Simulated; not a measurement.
NaRu₃: from a trial structure to a relaxed crystal

The calculation used an electronic-structure code, DFT PBE, scalar-relativistic, plane waves, PAW. Cutoff 420 eV, Γ-centred k mesh, Gaussian smearing, no spin polarisation in the final step.

A relaxed cell is given with its space group left out.

```xyz
4
Lattice="0.0000 3.0782 3.0782 3.0782 0.0000 3.0782 3.0782 3.0782 0.0000" Properties=species:S:1:pos:R:3 pbc="T T T"
Na    0.0000    0.0000    0.0000
Ru    3.0782    3.0782    3.0782
Ru    1.5391    1.5391    1.5391
Ru    4.6173    4.6173    4.6173
```

Energies over the elements count from the elements' standard structures at the same level, with no empirical corrections.

What space group does it have?

Fm-3m (No. 225). Conventional cell: a = 6.156 Å. Na is coordinated by 8 Ru at 2.67 Å and 6 Ru at 3.08 Å; around Ru on Wyckoff site b (1 atom of the primitive cell) lie 8 Ru at 2.67 Å and 6 Na at 3.08 Å; Ru on Wyckoff site c (2 atoms of the primitive cell) is coordinated by 4 Na at 2.67 Å, 4 Ru at 2.67 Å and 6 Ru at 3.08 Å.

What is its formation energy per atom?

0.83 eV/atom.

Is it a metal?

Yes, bands cross the Fermi level on the 14×14×14 mesh.

The final run used a 14×14×14 mesh on its 4-atom cell and 0.10 eV smearing. For metals, differences of a few meV/atom aren't resolved. The cell came from a trial start, so NaRu₃ may not exist in this structure.

Cost: 4 runs of about 0.75 core-minutes in all, on Arm Neoverse V2 (shared hosts).